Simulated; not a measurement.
Molecular dynamics on a 2×2×1 supercell (16 atoms) of CdS (NiAs type), relaxed with r2SCAN. Forces come from PBEsol: a Langevin thermostat at fixed volume, 300 K, steps of 1.5 fs. Spin polarisation is off, nuclei are classical, and the run is far too short for thermal averages. The structure comes from a prototype and may be hypothetical.

```yaml
crystal:
  lattice:
    - [7.6820831481, 1.0e-10, 0.0]
    - [-3.8410415741, 6.6528791602, 0.0]
    - [0.0, 0.0, 6.4452706236]
  atoms:
    - { symbol: Cd, position: [0.0, 0.0, 0.0] }
    - { symbol: Cd, position: [0.0, 0.0, 0.5] }
    - { symbol: S, position: [0.1666666667, 0.3333333333, 0.25] }
    - { symbol: S, position: [0.3333333333, 0.1666666667, 0.75] }
    - { symbol: Cd, position: [0.0, 0.5, 0.0] }
    - { symbol: Cd, position: [0.0, 0.5, 0.5] }
    - { symbol: S, position: [0.1666666667, 0.8333333333, 0.25] }
    - { symbol: S, position: [0.3333333333, 0.6666666667, 0.75] }
    - { symbol: Cd, position: [0.5, 0.0, 0.0] }
    - { symbol: Cd, position: [0.5, 0.0, 0.5] }
    - { symbol: S, position: [0.6666666667, 0.3333333333, 0.25] }
    - { symbol: S, position: [0.8333333333, 0.1666666667, 0.75] }
    - { symbol: Cd, position: [0.5, 0.5, 0.0] }
    - { symbol: Cd, position: [0.5, 0.5, 0.5] }
    - { symbol: S, position: [0.6666666667, 0.8333333333, 0.25] }
    - { symbol: S, position: [0.8333333333, 0.6666666667, 0.75] }
kpoints:
  mp_grid: { grid: [3, 3, 3] }
hamiltonian:
  xc: pbesol
scf:
  occupations: { method: fermi_dirac, width: 0.026 }
md:
  ensemble: nvt_langevin
  temperature: 300
  timestep: 1.5
  n_steps: 20
  initial_velocities: maxwell_boltzmann
  seed: 8984
```

Run as `dft run input.yaml --threads 4 --pin off --max-ram 3686MiB --backend cpu --events-out ev --progress --plain --runs-dir out`.

Problem. What wall time did it need on 4 threads of Arm Neoverse N1 (shared host), load about 0.8 per core, and how much host memory at the peak?

Solution. About 6.3 min, with a peak of 1.5 GiB.

```
step  t (fs)  T (K)  free energy F from step 0 (meV/atom)  kinetic energy (meV/atom)  largest force (eV/Å)
   0       0    281                                   0.0                       36.4                  0.00
   1     1.5    290                                   0.1                       37.5                  0.04
   2       3    285                                   0.2                       36.9                  0.09
   3     4.5    309                                   0.5                       40.0                  0.13
   4       6    293                                   1.0                       37.8                  0.17
   5     7.5    310                                   1.5                       40.1                  0.22
   6       9    328                                   2.2                       42.3                  0.27
   7    10.5    319                                   3.0                       41.3                  0.32
   8      12    297                                   4.0                       38.4                  0.37
   9    13.5    294                                   5.0                       38.1                  0.42
  10      15    290                                   6.2                       37.4                  0.48
  11    16.5    257                                   7.4                       33.2                  0.53
  12      18    278                                   8.7                       36.0                  0.58
  13    19.5    269                                  10.1                       34.7                  0.63
  14      21    243                                  11.5                       31.4                  0.68
  15    22.5    233                                  12.9                       30.1                  0.72
  16      24    230                                  14.2                       29.7                  0.76
  17    25.5    210                                  15.4                       27.1                  0.79
  18      27    219                                  16.6                       28.3                  0.82
  19    28.5    231                                  17.9                       29.8                  0.85
  20      30    207                                  19.2                       26.7                  0.88
```

The temperature goes from 281 K to 207 K in 30 fs. The thermostat hasn't had time to restore it. By the last step the atoms have moved 0.10 Å in the root mean square, the drift of the whole cell taken out, 0.17 Å at most.

Positions (Å) and forces (eV/Å) at step 20:
```
Cd   0.035   0.031  -0.006    -0.259  -0.066  -0.202
Cd   0.046   0.052   3.192    -0.441  -0.062   0.371
S    0.062   2.274   1.620    -0.432  -0.170  -0.201
S    1.909   0.961   4.830     0.227   0.369   0.249
Cd  -2.025   3.345   0.047     0.118   0.040  -0.316
Cd  -1.851   3.290   3.202    -0.174   0.102   0.235
S   -1.982   5.601   1.735     0.459  -0.392  -0.635
S    0.097   4.354   4.737    -0.313   0.289   0.359
Cd   3.824  -0.031   0.057     0.052   0.087  -0.268
Cd   3.821  -0.030   3.160     0.262   0.068   0.342
S    3.749   2.365   1.579     0.314  -0.633   0.001
S    5.692   1.167   4.815     0.108  -0.213  -0.003
Cd   1.874   3.353   0.015     0.121   0.059  -0.427
Cd   1.946   3.293   3.217     0.106   0.101   0.296
S    1.959   5.581   1.556    -0.181   0.289  -0.064
S    3.848   4.412   4.764     0.034   0.130   0.264
```
